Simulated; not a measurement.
## Band table of CdAg

```yaml
crystal:
  lattice:
    - [3.38792, 0.00000, 0.00000]
    - [0.00000, 3.38792, 0.00000]
    - [0.00000, 0.00000, 3.38792]
  atoms:
    - { symbol: Cd, position: [0.50000, 0.50000, 0.50000] }
    - { symbol: Ag, position: [0.00000, 0.00000, 0.00000] }
```

The cell comes from a relaxation on PAW files under the same functional, begun from a database entry that needn't be the ground state.

All numbers are PBE results (non-relativistic) from the program, with a Γ-centred 12×12×12 k mesh, Fermi–Dirac smearing of 0.05 eV, no spin polarisation. Methods: LAPW: all electrons, basis error target 0.5 meV/atom.

This run: no relativity.

Path points, in fractions of the reciprocal vectors: Γ (0.000, 0.000, 0.000), X (0.000, 0.500, 0.000), M (0.500, 0.500, 0.000), R (0.500, 0.500, 0.500). The distance column jumps between branches of the path. Levels in eV from the Fermi level; bands 9 to 22, counted from the lowest band of the run. The gap is zero, the pressure 4.88 GPa.

```
# k(1/Å) point b9 b10 b11 b12 b13 b14 b15 b16 b17 b18 b19 b20 b21 b22
0.000 Γ -9.97 -9.97 -9.40 -9.40 -9.40 -8.01 -5.52 -5.52 -4.72 -4.72 -4.72 4.96 4.96 4.96
0.116 - -9.96 -9.95 -9.41 -9.41 -9.40 -7.95 -5.52 -5.51 -4.75 -4.75 -4.73 4.49 5.06 5.06
0.232 - -9.95 -9.90 -9.42 -9.42 -9.39 -7.78 -5.54 -5.47 -4.81 -4.81 -4.74 3.42 5.35 5.35
0.348 - -9.92 -9.83 -9.44 -9.44 -9.37 -7.51 -5.56 -5.40 -4.90 -4.90 -4.76 2.17 5.81 5.81
0.464 - -9.89 -9.74 -9.46 -9.46 -9.36 -7.13 -5.59 -5.30 -5.01 -5.01 -4.78 0.90 6.44 6.44
0.580 - -9.86 -9.65 -9.48 -9.48 -9.34 -6.69 -5.62 -5.16 -5.11 -5.11 -4.81 -0.31 7.19 7.19
0.695 - -9.83 -9.58 -9.50 -9.50 -9.33 -6.26 -5.65 -5.19 -5.19 -4.93 -4.83 -1.43 8.06 8.06
0.811 - -9.82 -9.53 -9.51 -9.51 -9.32 -5.97 -5.67 -5.25 -5.25 -4.84 -4.55 -2.38 9.02 9.02
0.927 X -9.81 -9.52 -9.52 -9.52 -9.31 -5.87 -5.67 -5.26 -5.26 -4.85 -4.27 -2.85 9.87 9.87
1.043 - -9.80 -9.54 -9.52 -9.51 -9.33 -5.83 -5.65 -5.35 -5.25 -4.85 -4.14 -2.83 8.83 9.37
1.159 - -9.78 -9.59 -9.53 -9.47 -9.36 -5.70 -5.57 -5.52 -5.20 -4.85 -3.83 -2.75 7.44 7.98
1.275 - -9.75 -9.67 -9.55 -9.42 -9.42 -5.70 -5.57 -5.40 -5.13 -4.84 -3.43 -2.61 6.08 6.61
1.391 - -9.76 -9.74 -9.58 -9.48 -9.33 -5.85 -5.47 -5.16 -5.04 -4.84 -2.97 -2.41 4.81 5.33
1.507 - -9.85 -9.73 -9.60 -9.55 -9.24 -5.96 -5.38 -4.96 -4.89 -4.84 -2.48 -2.13 3.65 4.16
1.623 - -9.91 -9.73 -9.62 -9.60 -9.17 -6.04 -5.31 -4.90 -4.84 -4.67 -1.96 -1.78 2.65 3.15
1.739 - -9.96 -9.73 -9.64 -9.63 -9.11 -6.08 -5.27 -4.86 -4.84 -4.53 -1.51 -1.45 1.90 2.41
1.855 M -9.97 -9.73 -9.64 -9.64 -9.09 -6.09 -5.25 -4.84 -4.84 -4.48 -1.30 -1.30 1.59 2.13
2.019 - -9.94 -9.73 -9.63 -9.62 -9.13 -6.06 -5.28 -4.87 -4.84 -4.57 -2.07 -1.07 1.83 2.90
2.182 - -9.86 -9.73 -9.60 -9.56 -9.24 -6.00 -5.37 -4.95 -4.83 -4.78 -3.35 -0.47 2.00 4.75
2.346 - -9.76 -9.74 -9.56 -9.48 -9.39 -6.00 -5.47 -5.03 -5.01 -4.81 -4.45 0.39 2.25 6.93
2.510 - -9.79 -9.62 -9.56 -9.52 -9.42 -6.36 -5.49 -5.21 -5.05 -5.02 -4.79 1.40 2.64 7.61
2.674 - -9.85 -9.72 -9.52 -9.47 -9.39 -7.00 -5.50 -5.35 -5.04 -5.00 -4.77 2.50 3.19 6.56
2.838 - -9.90 -9.85 -9.45 -9.43 -9.38 -7.55 -5.52 -5.45 -4.89 -4.88 -4.75 3.61 3.89 5.71
3.002 - -9.95 -9.94 -9.41 -9.41 -9.39 -7.89 -5.52 -5.50 -4.77 -4.77 -4.73 4.55 4.61 5.16
3.166 Γ -9.97 -9.97 -9.40 -9.40 -9.40 -8.01 -5.52 -5.52 -4.72 -4.72 -4.72 4.96 4.96 4.96
3.367 - -9.93 -9.93 -9.41 -9.41 -9.40 -7.84 -5.51 -5.51 -4.81 -4.75 -4.75 4.64 4.64 4.72
3.568 - -9.84 -9.84 -9.45 -9.45 -9.41 -7.33 -5.46 -5.46 -4.97 -4.84 -4.84 3.95 3.95 4.27
3.768 - -9.70 -9.70 -9.52 -9.52 -9.50 -6.62 -5.35 -5.35 -4.97 -4.97 -4.93 3.24 3.24 3.86
3.969 - -9.63 -9.60 -9.60 -9.53 -9.53 -6.12 -5.29 -5.29 -5.04 -5.04 -4.18 2.71 2.71 3.58
4.170 - -9.74 -9.67 -9.67 -9.37 -9.37 -5.96 -5.46 -5.46 -4.87 -4.87 -2.68 2.47 2.47 3.40
4.371 - -9.80 -9.74 -9.74 -9.23 -9.23 -5.92 -5.69 -5.69 -4.66 -4.66 -0.75 2.59 2.59 3.33
4.571 - -9.80 -9.77 -9.77 -9.12 -9.12 -5.93 -5.87 -5.87 -4.51 -4.51 1.45 3.09 3.09 3.33
4.772 R -9.79 -9.79 -9.79 -9.08 -9.08 -5.94 -5.94 -5.94 -4.46 -4.46 3.19 3.91 3.91 3.91
4.936 - -9.80 -9.78 -9.78 -9.12 -9.10 -5.93 -5.90 -5.88 -4.51 -4.48 2.17 2.37 3.55 4.05
5.100 - -9.81 -9.76 -9.74 -9.23 -9.14 -5.92 -5.79 -5.73 -4.65 -4.53 0.74 0.88 3.90 4.35
5.264 - -9.82 -9.72 -9.68 -9.36 -9.20 -5.88 -5.65 -5.53 -4.86 -4.62 -0.54 -0.41 4.51 4.86
5.428 - -9.79 -9.67 -9.60 -9.51 -9.28 -5.82 -5.51 -5.37 -5.09 -4.74 -1.67 -1.44 5.34 5.57
5.592 - -9.73 -9.63 -9.62 -9.51 -9.37 -5.72 -5.40 -5.37 -5.31 -4.83 -2.64 -2.18 6.37 6.48
5.756 - -9.73 -9.64 -9.57 -9.45 -9.41 -5.56 -5.56 -5.50 -5.32 -4.85 -3.43 -2.60 7.57 7.59
5.920 - -9.79 -9.55 -9.53 -9.50 -9.34 -5.78 -5.63 -5.38 -5.28 -4.85 -4.02 -2.80 8.81 8.92
6.083 X -9.81 -9.52 -9.52 -9.52 -9.31 -5.87 -5.67 -5.26 -5.26 -4.85 -4.27 -2.85 9.87 9.87
7.395 R -9.79 -9.79 -9.79 -9.08 -9.08 -5.94 -5.94 -5.94 -4.46 -4.46 3.19 3.91 3.91 3.91
7.511 - -9.79 -9.78 -9.78 -9.11 -9.08 -5.94 -5.91 -5.91 -4.49 -4.46 2.88 2.95 2.95 3.62
7.627 - -9.81 -9.77 -9.77 -9.18 -9.08 -5.96 -5.82 -5.82 -4.59 -4.46 2.04 2.04 2.48 3.18
7.743 - -9.84 -9.74 -9.74 -9.29 -9.09 -5.99 -5.68 -5.68 -4.72 -4.46 1.18 1.18 2.15 2.81
7.859 - -9.88 -9.71 -9.71 -9.42 -9.09 -6.02 -5.50 -5.50 -4.88 -4.47 0.41 0.41 1.92 2.53
7.974 - -9.91 -9.69 -9.69 -9.54 -9.09 -6.04 -5.28 -5.28 -5.03 -4.47 -0.26 -0.26 1.76 2.34
8.090 - -9.94 -9.66 -9.66 -9.64 -9.09 -6.07 -5.15 -5.07 -5.07 -4.47 -0.81 -0.81 1.66 2.22
8.206 - -9.96 -9.71 -9.65 -9.65 -9.09 -6.08 -5.23 -4.90 -4.90 -4.48 -1.17 -1.17 1.61 2.15
8.322 M -9.97 -9.73 -9.64 -9.64 -9.09 -6.09 -5.25 -4.84 -4.84 -4.48 -1.30 -1.30 1.59 2.13
```

The run behind this (2 atoms in its input) took 18 s on one thread of Intel Xeon 6975P-C (Granite Rapids), with a peak memory of 0.52 GiB. The command was `dft run input.yaml --threads 1 --pin off --max-ram 2048MiB --backend cpu --events-out ev --progress --plain --runs-dir out`. The host was shared with other jobs. The program was a development build.
